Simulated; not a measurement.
# IrSe2: convergence with k mesh

Input of the first run (k mesh 2 × 2 × 3); the others differ in this setting and in those tied to it:

File input.yaml:

```yaml
crystal:
  lattice:
    - [5.04136151, 0.0, 0.0]
    - [-2.52068075, 4.36594714, 0.0]
    - [0.0, 0.0, 2.95713512]
  atoms:
    - { symbol: Ir, position: [-0.002909, -0.001745, 0.001931] }
    - { symbol: Se, position: [0.659546, 0.331752, 0.503812] }
    - { symbol: Se, position: [0.331719, 0.672058, 0.503231] }
hamiltonian:
  xc: r2scan
  pseudopotentials: { kind: paw }
kpoints:
  mp_grid: { grid: [2, 2, 3] }
scf:
  occupations: { method: fermi_dirac, width: 0.1 }
output:
  forces: true
  stress: true
  eigenvalues: true
```

Potentials or basis: built-in PAW.

Command:

```bash
$ dft run input.yaml --threads 2 --pin off --max-ram 5632MiB --backend cpu --events-out ev --progress --plain --runs-dir out
```

The cell isn't the ideal one: atoms moved at random, drawn with an rms of 0.05 Å.

The cell was built by a generator and needn't be a form met in nature.

Hardware: 2 threads of Intel(R) Xeon(R) 6975P-C (Granite Rapids) (shared host).

Question: The values tried are 2 × 2 × 3, 3 × 3 × 4, 4 × 4 × 5, 5 × 5 × 7, 6 × 6 × 8, 7 × 7 × 10, 8 × 8 × 12, 10 × 10 × 15, loosest first. From which on does the largest force stay within 0.005 eV/Å of the tightest run that finished?

Answer: From 7 × 7 × 10 on.

| k mesh | energy less the tightest run, at zero smearing (meV/atom) | pressure (GPa) | largest force (eV/Å) | SCF cycles | CPU time (s) | peak memory (GiB) |
| --- | --- | --- | --- | --- | --- | --- |
| 2 × 2 × 3 | -72.21 | -15.12 | 0.135 | 9 | 5.5 | 0.49 |
| 3 × 3 × 4 | -92.43 | -15.61 | 0.154 | 8 | 6.7 | 0.51 |
| 4 × 4 × 5 | 27.65 | -14.33 | 0.211 | 9 | 9.6 | 0.54 |
| 5 × 5 × 7 | -11.20 | -15.13 | 0.157 | 8 | 16 | 0.58 |
| 6 × 6 × 8 | -8.92 | -15.05 | 0.152 | 8 | 26 | 0.66 |
| 7 × 7 × 10 | 2.16 | -14.84 | 0.163 | 8 | 40 | 0.82 |
| 8 × 8 × 12 | 0.95 | -14.91 | 0.163 | 8 | 75 | 1 |
| 10 × 10 × 15 | 0.00 | -14.90 | 0.161 | 8 | 130 | 1.6 |

Against the tightest run, the energy stays within 1 meV/atom from 8 × 8 × 12 on; the pressure stays within 0.1 GPa from 7 × 7 × 10 on. Meshes of other sizes hit other points, so gaps and Fermi surfaces needn't settle smoothly. The tightest run that finished is the yardstick and may itself not be fully converged.

Caveat, for the tightest run too: the PAW data sets come from PBE, with cores solved anew for the run's functional, which leaves a small shift of forces and pressure. The run has no spin-orbit coupling, so splittings on Ir are missing.
